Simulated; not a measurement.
Theory: DFT PBE, scalar-relativistic, plane waves, PAW. Cutoff 420 eV, Γ-centred meshes of about 0.25 Å⁻¹ or finer for metals and 0.3 Å⁻¹ for insulators (2π included), Gaussian smearing. No spin polarisation.

Relaxed structures of Al₅Ga, with energies over the first row. Coordination counts all near atoms (those within 1.25 times the shortest distance at each site).

```tsv
#	form	sites	V (Å³/atom)	coordination	ΔE (meV/atom)
1	P-3m1	Al 2d, 2d, 1b; Ga 1a	16.8	Al 12, Ga 12	0
2	P4/mmm	Al 2h, 2g, 1d; Ga 1a	16.8	Al 12, Ga 12	7
3	Cmmm	Al 4i, 4j, 2c; Ga 2a	16.8	Al 12, Ga 12	9
4	C2/m	Al 2c, 4h, 4g; Ga 2b	16.8	Al 12, Ga 12	14
```

A further structure, relaxed alike:

```cif
data_structure
_symmetry_space_group_name_H-M 'P 1'
_symmetry_Int_Tables_number 1
_cell_length_a 4.9407
_cell_length_b 4.9407
_cell_length_c 4.8119
_cell_angle_alpha 90.000
_cell_angle_beta 90.000
_cell_angle_gamma 120.000
_cell_volume 101.72
loop_
_atom_site_label
_atom_site_type_symbol
_atom_site_fract_x
_atom_site_fract_y
_atom_site_fract_z
_atom_site_occupancy
Al1 Al 0.00000 0.33629 0.50000 1
Al2 Al 0.33629 0.00000 0.50000 1
Al3 Al 0.33333 0.66667 0.00000 1
Al4 Al 0.66667 0.33333 0.00000 1
Al5 Al 0.66371 0.66371 0.50000 1
Ga1 Ga 0.00000 0.00000 0.00000 1
```

Q: Where does it fall in the ranking, and at what energy?

A: It is the highest, 38 meV/atom above row 1, with space group P-62m (No. 189) and 17.0 Å³/atom. Counting all near atoms, this cell and row 1 both have Al 12, Ga 12. Al on a site of symmetry m2m is surrounded by 10 Al at 2.84–2.91 Å and 2 Ga at 2.92 Å; around Al on a site of symmetry -6 lie 3 Ga at 2.85 Å and 9 Al at 2.85–2.91 Å; Ga is surrounded by 12 Al at 2.85–2.92 Å.

The k mesh leaves some 4 meV/atom of noise in the energy of each metallic cell. With atoms moved at random, row 2 ended within 5 meV/atom of its own energy, in a cell of lower symmetry. With atoms moved at random, row 1 came back. Row 3, row 4 and the further cell had no clear such test and can be saddle points.

Wall times, where recorded: PBE cell relaxation (5 runs, 6 atoms), 34 s to 2.8 min each on one thread; PBE phonon run, 6.2 min on 3 threads. They ran on Arm Neoverse V2. Launch command of the longest: `dft run input.yaml --threads 3 --pin off --max-ram 7680MiB --backend cpu --events-out ev --progress --plain --runs-dir out`. The times give a sense of scale, and aren't a controlled comparison. The hosts were shared, so the times are rough. The program was a development build.
